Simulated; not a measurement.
Computed with DFT PBE, scalar-relativistic, plane waves, PAW. Each cell gets a short relaxation within its symmetry: 420 eV, a coarse mesh through Γ, smearing of 0.2 eV, at most 16 steps to 0.08 eV/Å and 0.8 GPa. No spin polarisation. Energies are free energies per atom, good to about 0.1 eV/atom between metallic cells, end volumes are rough, and groups of ends are read at 0.1 Å.

Two trial cells of Cd4Se3, not yet relaxed:

A.

```yaml
crystal:
  lattice:
    - [5.56000, 0.00000, 0.00000]
    - [0.00000, 5.56000, 0.00000]
    - [0.00000, 0.00000, 5.56000]
  atoms:
    - { symbol: Cd, position: [0.00000, 0.00000, 0.00000] }
    - { symbol: Cd, position: [0.50000, 0.00000, 0.50000] }
    - { symbol: Cd, position: [0.50000, 0.50000, 0.00000] }
    - { symbol: Cd, position: [0.00000, 0.50000, 0.50000] }
    - { symbol: Se, position: [0.50000, 0.00000, 0.00000] }
    - { symbol: Se, position: [0.00000, 0.50000, 0.00000] }
    - { symbol: Se, position: [0.00000, 0.00000, 0.50000] }
```

B.

```yaml
crystal:
  lattice:
    - [5.26964, 0.00000, 0.00000]
    - [0.00000, 5.26964, 0.00000]
    - [0.00000, 0.00000, 5.26964]
  atoms:
    - { symbol: Cd, position: [0.50000, 0.50000, 0.50000] }
    - { symbol: Cd, position: [0.50000, 0.00000, 0.00000] }
    - { symbol: Cd, position: [0.00000, 0.50000, 0.00000] }
    - { symbol: Cd, position: [0.00000, 0.00000, 0.50000] }
    - { symbol: Se, position: [0.50000, 0.50000, 0.00000] }
    - { symbol: Se, position: [0.00000, 0.50000, 0.50000] }
    - { symbol: Se, position: [0.50000, 0.00000, 0.50000] }
```

**Question.** Compare their energies before and after the relaxation.

**Answer.** As given, A is lower by 0.23 eV/atom. Relaxed, both fall into the same structure. A goes from Pm-3m at 24.6 Å³/atom to Pm-3m at 26.4 Å³/atom and gains 0.02 eV/atom. B goes from Pm-3m at 20.9 Å³/atom to Pm-3m at 26.3 Å³/atom and gains 0.25 eV/atom. The closest pair in A goes from Cd–Se at 2.78 Å to Cd–Se at 2.85 Å. The closest pair in B goes from Cd–Se at 2.63 Å to Cd–Se at 2.84 Å. At the end, in A: Cd on a site of symmetry m-3m has 6 Se at 2.85 Å; Cd on a site of symmetry 4/mmm has 4 Se at 2.85 Å; Se is surrounded by 6 Cd at 2.85 Å.

Run times: of two of the runs behind this (PBE cell relaxation; inputs of 7 atoms), the shorter needed 9.7 s of wall time and the longer 12 s, on one thread of Intel Xeon 6975P-C (Granite Rapids). Launch command: `dft run input.yaml --threads 1 --pin off --max-ram 2560MiB --backend cpu --events-out ev --progress --plain --runs-dir out`. The hosts were shared, and the program was a development build.
